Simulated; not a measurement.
# LuCuS2: the cost of one run

Method: DFT PBE, scalar-relativistic, plane waves, PAW.

### Step 1. Starting point

Symmetry: P3m1, No. 156, trigonal system. The conventional cell has a = 3.830 Å, b = 3.830 Å, c = 6.066 Å, α = 90.00°, β = 90.00°, γ = 120.00°. Lu (site symmetry 3m) is surrounded by 6 S at 2.61 to 2.74 Å. Cu (site symmetry 3m) has 4 S at 2.28 to 2.34 Å as nearest neighbours. Around S (site symmetry 3m) lie 1 Cu at 2.28 Å and 3 Lu at 2.61 Å. S (site symmetry 3m) is surrounded by 3 Cu at 2.34 Å and 3 Lu at 2.74 Å.

Structure file:

```
Lu Cu S
1.0
     3.82995    0.00000    0.00000
    -1.91498    3.31684    0.00000
     0.00000    0.00000    6.06581
Lu Cu S
1 1 2
Direct
  0.33333 0.66667 0.00287
  0.66667 0.33333 0.39768
  0.66667 0.33333 0.77343
  0.00000 0.00000 0.26903
```

The structure comes from the Materials Project (structure only).

### Step 2. Ground state at the listed geometry

input.yaml

```yaml
crystal:
  lattice:
    - [3.8299524187, 0.0, 0.0]
    - [-1.9149762093, 3.3168360899, 0.0]
    - [0.0, 0.0, 6.0658055101]
  atoms:
    - { symbol: Lu, position: [0.33333333, 0.66666667, 0.0028656] }
    - { symbol: Cu, position: [0.66666667, 0.33333333, 0.3976766] }
    - { symbol: S, position: [0.66666667, 0.33333333, 0.77342986] }
    - { symbol: S, position: [0.0, 0.0, 0.26902794] }
basis:
  ecutwfc: 500
  fft_grid_basis: typed
kpoints:
  mp_grid: { grid: [9, 9, 6] }
hamiltonian:
  xc: pbe
scf:
  occupations: { method: gaussian, width: 0.05 }
output:
  forces: true
  stress: true
  eigenvalues: true
  bader: true
  write_density: true
  volumetric_format: npy
  elf: true
```

Started as:

```
$ dft run input.yaml --threads 2 --pin off --max-ram 5120MiB --backend cpu --events-out ev --progress --plain --runs-dir out
```

**Question.** How long does this run take on 2 threads of Arm Neoverse V2, shared host, and how much memory does it need?

About 29 s, with a peak of 0.46 GiB.
